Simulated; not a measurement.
**Lu2SiF3: relaxation step by step**

A trial structure of Lu2SiF3 was built thus: random cell by space group and Wyckoff sites (I4/mmm, No. 139). Its size is a rough estimate.

```cif
data_structure
_symmetry_space_group_name_H-M 'P 1'
_symmetry_Int_Tables_number 1
_cell_length_a 5.2874
_cell_length_b 5.2874
_cell_length_c 5.2874
_cell_angle_alpha 124.674
_cell_angle_beta 124.674
_cell_angle_gamma 82.079
_cell_volume 96.13
loop_
_atom_site_label
_atom_site_type_symbol
_atom_site_fract_x
_atom_site_fract_y
_atom_site_fract_z
_atom_site_occupancy
Lu1 Lu 0.80979 0.80979 0.00000 1
Lu2 Lu 0.19021 0.19021 0.00000 1
Si1 Si 0.50000 0.50000 0.00000 1
F1 F 0.75000 0.25000 0.50000 1
F2 F 0.25000 0.75000 0.50000 1
F3 F 0.00000 0.00000 0.00000 1
```

Computed with DFT PBE, scalar-relativistic, plane waves, PAW. Cutoff 420 eV, Gaussian smearing, Γ-centred meshes. Cell and atoms relax first on a coarse mesh and then on a finer one. In between, the cell is made exact in the group found at 0.06 Å. In metals the finer mesh still leaves noise of several meV/atom or more. The steps can't lower the symmetry of their start. No spin polarisation.

Steps on the 6×6×6 mesh (6 atoms, 12 steps). The free energy counts from the last step; some steps are skipped; the plane-wave basis is renewed at times, which shifts energy and pressure.

```
step  ΔF (meV/atom)  V (Å³/atom)  P (GPa)  largest force component (eV/Å)
   1         2406.1        16.02    64.34                          32.004
   2          803.5        16.69    29.50                           8.283
   3          404.0        17.39    17.97                           4.143
   5           86.8        18.15     1.20                           0.271
   6           78.4        18.04    -0.07                           0.037
   7           77.8        17.98    -0.16                           0.063
   8           77.6        17.94     0.03                           0.001
  10            2.7        18.33     0.80                           0.099
  11            2.0        18.47    -0.16                           0.002
  12            0.0        18.47    -0.08                           0.006
```

The relaxed structure, after a last relaxation on the converged mesh:

```yaml
crystal:
  lattice:
    - [-2.34717, 2.34717, 5.02078]
    - [2.34717, -2.34717, 5.02078]
    - [2.34717, 2.34717, -5.02078]
  atoms:
    - { symbol: Lu, position: [0.79305, 0.79305, 0.00000] }
    - { symbol: Lu, position: [0.20695, 0.20695, 0.00000] }
    - { symbol: Si, position: [0.50000, 0.50000, 0.00000] }
    - { symbol: F, position: [0.75000, 0.25000, 0.50000] }
    - { symbol: F, position: [0.25000, 0.75000, 0.50000] }
    - { symbol: F, position: [0.00000, 0.00000, 0.00000] }
```

The symmetry stays I4/mmm (No. 139). The volume per atom grows by 15.1 %, from 16.0 to 18.4 Å³. The shortest distance goes from 1.52 Å (Lu–F) to 2.08 Å (Lu–F). The ratio c/a of the conventional cell changes by a factor of 1.32. The energy falls by about 2.4 eV/atom (the start's value is from the coarse mesh). Lu has 1 F at 2.08 Å, 4 F at 2.39 Å and 1 Si at 2.94 Å; around Si lie 2 Lu at 2.94 Å and 12 F at 3.32–3.44 Å; F on a site of symmetry -4m2 is surrounded by 4 Lu at 2.39 Å, 8 F at 3.32–3.44 Å and 4 Si at 3.44 Å; 1 more site not described.

```json
{
  "Volume per atom": "18.44 Å³",
  "Density": "6.53 g/cm³",
  "Formation energy": "−2.02 eV/atom",
  "Gap on the 12×12×12 mesh of the 6-atom cell": "0 eV (a metal)"
}
```

The zero of energy is the elements' standard structures at the same level (F₂ as a molecule); no fitted shifts are applied.

The last run used Gaussian smearing of 0.10 eV. An odd number of electrons in the primitive cell allows no gap without spin; a larger cell or a magnetic state could open one. The cell is a metal run without spin; a magnetic state may lie lower. A structure relaxed within its symmetry needn't be a true minimum. In all, the 3 runs took 4.2 min on 1 thread of Intel(R) Xeon(R) Platinum 8488C (Sapphire Rapids), with other jobs on the host. Another cell of Lu2SiF3 relaxed alike, in P6/mmm, lies 265 meV/atom lower, so this cell isn't the stable form at this level.
